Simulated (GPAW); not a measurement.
Crystal: MnSe.

```xyz
2
Lattice="3.3674 0.0000 0.0000 0.0000 3.3674 0.0000 0.0000 0.0000 3.3674" Properties=species:S:1:pos:R:3 pbc="T T T"
Mn    0.0000    0.0000    0.0000
Se    1.6837    1.6837    1.6837
```

The cell comes from a database or a generator and needn't be the stable form of this composition.

Program: GPAW 26.7.0. Alike in all runs: task single point; cell as given; k mesh 6 × 6 × 6; cutoff (eV) 600; smearing gaussian 0.05 eV.

Task: Order these runs on this cell by their pressure, lowest first.
A. level PBE+U; potentials or basis GPAW PAW data sets (gpaw-data 1.2.1), pw; spin collinear, ferromagnetic start; U Mn d U = 3 eV
B. level PBEsol+U; potentials or basis PAW data sets generated in the run's folder for this functional, pw; spin off; U Mn d U = 7 eV
C. level PBE+U; potentials or basis GPAW PAW data sets (gpaw-data 1.2.1), pw; spin collinear, ferromagnetic start; U Mn d U = 7 eV

Result: B (-28.2 GPa), A (3.8 GPa), C (7.8 GPa).

Caveats: a cell with one magnetic atom can't hold antiferromagnetic order, which such compounds often take (some runs); the pressure on the cell as given is tens of GPa (some runs); U without spin polarisation on a metal has little footing (some runs).

Not every run made on this cell is shown here.

Wall time of the runs with 2 atoms in the input: PBE+U single point (2 runs), 6.5 to 6.9 s each; PBEsol+U single point, 7.4 s. They ran on one thread of AMD EPYC 9R45 (Zen 5). The times give a sense of scale, and aren't a controlled comparison. The hosts were shared with other jobs, which can slow a run.
